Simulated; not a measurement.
AlN with Ti replacing Al: Gradients and hyperfine constants around a point defect

Defect: Ti replacing Al, neutral cell, 32 atoms; a supercell of AlN (wurtzite type, P6_3mc) built from a COD entry, with the ions relaxed around the defect (PBE).

```
Ti Al N
1.0
     6.22600    0.00000    0.00000
    -3.11300    5.39187    0.00000
     0.00000    0.00000    9.96200
Ti Al N
1 15 16
Cartesian
  0.0000 1.7973 -0.0733
  0.0000 1.7973 4.9825
  -1.5513 4.4962 0.0150
  -1.5610 4.4906 4.9780
  3.1130 1.7913 0.0150
  3.1130 1.8025 4.9780
  1.5513 4.4962 0.0150
  1.5610 4.4906 4.9780
  1.5567 0.8985 2.5081
  1.5728 0.8893 7.4458
  0.0000 3.5948 2.5081
  0.0000 3.6134 7.4458
  4.6693 0.8985 2.5081
  4.6532 0.8893 7.4458
  3.1130 3.5946 2.4916
  3.1130 3.5946 7.4760
  0.0000 1.7973 1.9716
  0.0000 1.7973 6.9060
  -1.5542 4.4945 1.9117
  -1.5654 4.4881 6.8706
  3.1130 1.7947 1.9117
  3.1130 1.8075 6.8706
  1.5542 4.4945 1.9117
  1.5654 4.4881 6.8706
  1.5594 0.8970 4.4095
  1.6244 0.8594 9.3356
  0.0000 3.5979 4.4095
  0.0000 3.6730 9.3356
  4.6666 0.8970 4.4095
  4.6016 0.8594 9.3356
  3.1130 3.5946 4.3859
  3.1130 3.5946 9.3854
```

Sites (sets of like atoms) are named by element and the number of their first atom in this list.

The defect sits at fractional position (0.1667, 0.3333, 0.9926).

Computed with an electronic-structure code: DFT, r2SCAN, plane waves and PAW, scalar-relativistic, collinear spin, 500 eV cutoff, Γ-centred 4×4×2 k-points, Fermi–Dirac smearing 0.01 eV. Start moments as typed (μB): 1 on each Ti, none on the rest.

Conventions: |V_zz| ≥ |V_yy| ≥ |V_xx|, η = (V_xx − V_yy)/V_zz, C_Q = eQV_zz/h.

Moments used: Q(47Ti) = 302.0 mb; Q(14N) = 20.44 mb; Q(27Al) = 146.6 mb.

A_iso = (2μ₀/3) g_e μB g_N μN ρ_s(0)/(2S h), the Fermi-contact part, from the all-electron spin density at the nucleus; none is given for heavy atoms that carry spin.

The last gradient column comes from a run on the pure host: its own cell of 4 atoms at the same lattice, r2SCAN, 12×12×7 k-points, ions relaxed with PBE. Small differences can come from the two k-meshes.

Q: List the sites by distance from the defect with their parameters.

A: The cell carries 1 unpaired electron (S = 1/2).

```
site  atoms alike  distance (Å)  V_zz (10²¹ V/m²)     η  C_Q (MHz)  V_zz (η) in the pure host  m (μB)  A_iso (MHz)
  Ti            1          0.00              6.84  0.60       50.0             Al 0.49 (0.00)    0.61  18.0 (47Ti)
 N26            2          1.96             -1.77  0.48     -0.872              -0.028 (0.00)    0.00   -1.5 (14N)
 N28            1          1.96             -1.88  0.26     -0.930              -0.028 (0.00)   -0.01   -1.4 (14N)
 N17            1          2.04              0.93  0.70      0.459              -0.028 (0.00)    0.00   -1.9 (14N)
 N18            1          2.98              0.45  0.09      0.225              -0.028 (0.00)    0.00    0.1 (14N)
Al10            2          3.04              0.64  0.49       2.27                0.49 (0.00)    0.00  22.2 (27Al)
 N31            1          5.73             -0.13  0.02     -0.065              -0.028 (0.00)    0.00    0.1 (14N)
 Al4            2          5.81              0.47  0.08       1.66                0.49 (0.00)    0.00   1.3 (27Al)
```

The nearest sites are listed, then the nearest (where missing) and the farthest of each element: 8 of 24 sites, with |V_zz| up to 0.98 on the others.

Against the pure host, among the host's own atoms, the gradient tensor moves most on N28 at 1.96 Å, by 1.89 along its most changed direction (V_zz from -0.028 to -1.88); on Al4, the farthest listed (5.81 Å), it moves by 0.03.

The impurity has 4 N at 1.96–2.04 Å; also 1 N at 2.98 Å.

The defect repeats with the cell of 32 atoms, so it feels its images. N31 and Al4 lie about as near to a second image as to the first, so V_zz and η there (zeros too) aren't those beside a lone defect. The electronic state that the run reached has lower symmetry than the atoms (orbital or charge order), so like atoms can differ and cubic sites can carry a gradient. The program didn't check the stability of this electronic state in full, so a lower one may lie near. With a gap of 0.3 eV on this mesh, small gradients can still move by 0.1 × 10²¹ V/m² or more as the k-mesh gets denser. At these positions the forces reach 0.7 eV/Å with r2SCAN. Semilocal functionals spread defect spins too far and underestimate core polarisation. Measured constants also hold orbital terms, which on transition-metal ions can be as large as the contact part and opposite in sign. On Ti A_iso is a small difference of large parts, and can be wrong severalfold and even in sign.

Run times: of two timed runs behind this (inputs of 4 to 32 atoms), the shorter took 22 s of wall time and the longer 2.3 min, on 1 to 4 threads of Arm Neoverse N1 or Intel Xeon 6975P-C (Granite Rapids). Launch command of the longer: `dft run input.yaml --threads 4 --pin off --max-ram 8192MiB --backend cpu --events-out ev --progress --plain --runs-dir out`. The machines were shared with other jobs. The program was a development build.
